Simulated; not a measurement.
**ZrTiO4: the band gap up the ladder of functionals**

The task here is to estimate one member of a computed series from the others.

The runs shown are made with an electronic-structure code. PAW datasets, plane waves. The cell comes from a prototype generator: it can be a known phase or a hypothetical one. Spin polarisation is off.

## The system as given

The cell was relaxed beforehand with r2SCAN.

Space group P-4m2 (No. 115), tetragonal; conventional cell a = 3.490 Å, c = 5.208 Å, 10.58 Å³ an atom. Near Zr stand 4 O at 2.01 Å; near Ti stand 4 O at 1.95 Å; near O stand 2 Zr at 2.01 Å; near O stand 2 Ti at 1.95 Å.

Coordinates:

```cif
data_structure
_symmetry_space_group_name_H-M 'P 1'
_symmetry_Int_Tables_number 1
_cell_length_a 3.4904
_cell_length_b 3.4904
_cell_length_c 5.2080
_cell_angle_alpha 90.000
_cell_angle_beta 90.000
_cell_angle_gamma 90.000
_cell_volume 63.45
loop_
_atom_site_label
_atom_site_type_symbol
_atom_site_fract_x
_atom_site_fract_y
_atom_site_fract_z
_atom_site_occupancy
Zr1 Zr 0.50000 0.50000 0.50000 1
Ti1 Ti 0.00000 0.00000 0.00000 1
O1 O 0.50000 0.00000 0.69196 1
O2 O 0.00000 0.50000 0.83197 1
O3 O 0.00000 0.50000 0.30804 1
O4 O 0.50000 0.00000 0.16803 1
```

The first run:

Input file input.yaml:

```yaml
crystal:
  lattice:
    - [3.4904348738, 0.0, 0.0]
    - [0.0, 3.4904348738, 0.0]
    - [0.0, 0.0, 5.2080370957]
  atoms:
    - { symbol: Zr, position: [0.5, 0.5, 0.5] }
    - { symbol: Ti, position: [0.0, 0.0, 0.0] }
    - { symbol: O, position: [0.5, 0.0, 0.6919636607] }
    - { symbol: O, position: [0.0, 0.5, 0.831965665] }
    - { symbol: O, position: [0.0, 0.5, 0.3080363393] }
    - { symbol: O, position: [0.5, 0.0, 0.168034335] }
kpoints:
  mp_grid: { grid: [8, 8, 6] }
  band_path:
    path:
      - [[0.0, 0.0, 0.0], [0.0, 0.5, 0.0], [0.5, 0.5, 2.092075574797e-33], [0.0, 0.0, 0.0], [-5.154951321219e-50, 0.0, 0.5], [-5.154951321219e-50, 0.5, 0.5], [0.5, 0.5, 0.5], [-5.154951321219e-50, 0.0, 0.5]]
      - [[0.0, 0.5, 0.0], [-5.154951321219e-50, 0.5, 0.5]]
      - [[0.5, 0.5, 2.092075574797e-33], [0.5, 0.5, 0.5]]
    npoints: 10
hamiltonian:
  xc: pbe
scf:
  occupations: { method: fermi_dirac, width: 0.02 }
  n_extra_bands: 5
output:
  forces: true
  stress: true
  eigenvalues: true
  write_density: true
  write_potential: true
  elf: true
  volumetric_format: npy
```

On the command line:

```
$ dft run input.yaml --threads 4 --pin off --max-ram 6451MiB --backend cpu --events-out ev --progress --plain --runs-dir out
```

Steps of the session up to this table: PBE band path; Single point with r2SCAN; HSE06 at the same geometry; PBE+SOC at the same geometry; Single point with PBE0.

One table of the session follows, with a row left open; its other results are not shown here.

```
  level  gap (eV)
    PBE      2.43
 r2SCAN      2.81
  HSE06      3.95
PBE+SOC         ?
   PBE0      4.70
```

**Question.** Estimate the row for PBE+SOC.

As computed: gap (eV): 2.42. In the column «gap (eV)» it is the lowest.

Meshes: PBE 8×8×6, r2SCAN 8×8×6, HSE06 4×4×4, PBE+SOC 8×8×6, PBE0 4×4×4

The gap runs from 2.42 eV (PBE+SOC) to 4.70 eV (PBE0). Against HSE06, PBE is short by 1.52 eV, at 62 % of it, and r2SCAN 71 %. PBE0 lies 0.75 eV above HSE06, which differs from it by screening the long-range exchange.

Limits of these values: Warnings in the runs' records: stress scf threshold loose, stress exchange threshold loose.

Run times: 5 timed runs behind this (inputs of 6 atoms) took 4.6 to 39 s of wall time each (median 20 s), on 4 threads of Arm Neoverse V2. Among them: PBE band structure, 4.6 s; r2SCAN single point, 7.5 s; PBE0 single point, 38 s; HSE06 single point, 39 s. Each time covers all that its run computed. The hosts were shared, and the program was a development build.
